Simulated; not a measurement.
Settings compared: CrSO₄

Input:

```yaml
crystal:
  lattice:
    - [0.0, 4.60945, 0.0]
    - [4.60945, 0.0, 0.0]
    - [2.304725, 2.304725, -3.541783]
  atoms:
    - { symbol: S, position: [0.0, 0.0, 0.0] }
    - { symbol: Cr, position: [0.75, 0.25, 0.5] }
    - { symbol: O, position: [0.364, 0.002, 0.74] }
    - { symbol: O, position: [0.998, 0.104, 0.26] }
    - { symbol: O, position: [0.896, 0.258, 0.74] }
    - { symbol: O, position: [0.742, 0.636, 0.26] }
  symmetry: { tolerance: 0.0003 }
kpoints:
  mp_grid: { grid: [5, 5, 5], shift: [0, 0, 0] }
magnetization:
  spin_polarized: false
scf:
  occupations: { method: fermi_dirac }
hamiltonian:
  pseudopotentials: { kind: paw }
  xc: pbe
basis:
  ecutwfc: 420
output:
  forces: true
  stress: true
  eigenvalues: true
```

Launch command:

```bash
dft run input.yaml --threads 1 --pin off --max-ram 2560MiB --backend cpu --events-out ev --progress --plain --runs-dir out
```

Origin of the cell: a known structure type with other elements, at an estimated volume, so it need not be a known compound.

The smearing width isn't typed, so it takes its default of 0.1 eV.

Output of this run (shortened):

```
SCF iter   1: F=—  HF=-6540.398663 eV  Δρ=2.41e-2  dr2=4.85e-1
SCF iter   2: F=—  HF=-6540.347142 eV  Δρ=7.80e-3  dr2=2.70e-2
SCF iter   3: F=—  HF=-6540.344386 eV  Δρ=4.90e-3  dr2=1.01e-2
SCF iter   4: F=—  HF=-6540.340569 eV  Δρ=4.57e-4  dr2=6.78e-5
SCF iter   5: F=—  HF=-6540.340577 eV  Δρ=1.23e-4  dr2=8.89e-6
SCF iter   6: F=—  HF=-6540.340580 eV  Δρ=3.10e-5  dr2=6.26e-7
SCF iter   7: F=-6540.340580 eV  HF=-6540.340580 eV  Δρ=1.02e-5  dr2=6.52e-8
SCF 1 converged in 7 iterations: F = -6540.340580 eV  dr2 = 6.52e-8
SCF converged after 7 iterations
Free energy (F): -6540.340580 eV
Harris-Foulkes:  -6540.340580 eV  (|F-HF|=4.54e-8)
Internal energy: -6540.260631 eV  (E = F + TS)
E sigma→0 (E₀):  -6540.300605 eV
Entropy (-TS):   -0.079949 eV (-13.325 meV/atom)
Fermi energy:    9.439773 eV
--- Per-component energies (eV) ---
  E_band       = -431.500954
  E_kinetic    = 1190.894843
  E_local      = -4804.619941  (includes V_loc(G=0)·N_el)
  E_nonlocal   = 311.601457
  E_hartree    = 1960.229670
  E_xc         = -536.593182
  E_vxc        = -648.776286  (∫ρ·V_xc dr)
  E_paw        = -2437.415697  (= ΣΔE_a)
  E_vpaw       = -401.080839  (= ΣTr[D̂ρ^β])
  E_aug_tail   = 0.010428  (compensation charges beyond the density's cutoff)
  E_ewald      = -2224.368210
  E_smearing   = -0.079949  (= −TS)
  Σ components = -6540.340580   (vs F -6540.340580, Δ=0.00e0)
--- Forces (eV/Å), atoms counted from 1 ---
  atom   1  S      0.000000     0.000000     0.000000
  atom   2  Cr    -0.000000     0.000000     0.000000
  atom   3  O     -4.204371    -4.560402    -3.545268
  atom   4  O     -4.560402     4.204371     3.545268
  atom   5  O      4.204371     4.560402    -3.545268
  atom   6  O      4.560402    -4.204371     3.545268
  max |Σ_I F_I| component: 8.88e-16 eV/Å
--- Stress (GPa, compression-positive) ---
       60.474076      -0.000001      -0.000000
        0.000001      60.474076       0.000000
       -0.000000       0.000000      52.380807
  P = ⅓ Tr σ = 57.7763 GPa (577.763 kbar)
```

The same input was run again with these changes:

1. `kpoints.mp_grid.grid` [5, 5, 5] → [3, 3, 3]
2. `scf.occupations.method` fermi_dirac → gaussian; `scf.occupations.width` default → 0.005; `scf.mixing.preconditioner` default → none
3. `scf.n_extra_bands` default → 2
4. `scf.algorithm` default → density_mixing

```
 run        end  SCF iterations  P (GPa)  max force component (eV/Å)  moment (μB)  ΔE(σ→0) (meV/atom)
base  converged               7    57.78                       4.560            –                   0
   1  converged               8    57.81                       4.604            –                3.53
   2  converged               9    57.74                       4.552            –               -2.02
   3  converged               7    57.78                       4.560            –                0.00
   4  converged               7    57.78                       4.560            –                0.00
```

Energies are compared only where functional, datasets, charge and starting cell are the same.

Not properties of the system: run 1 (too coarse or loose: `kpoints.mp_grid.grid` = [3, 3, 3]).

Caveats of the base run: no spin polarisation, so a magnetic state may lie lower; the given cell is far from equilibrium, with atoms too close or a volume far off; the k mesh is coarse if the cell is a metal.

The base run ran for 3.4 s on 1 thread of Intel(R) Xeon(R) 6975P-C (Granite Rapids) (shared host), peak memory 0.35 GiB, from the program's own first density.
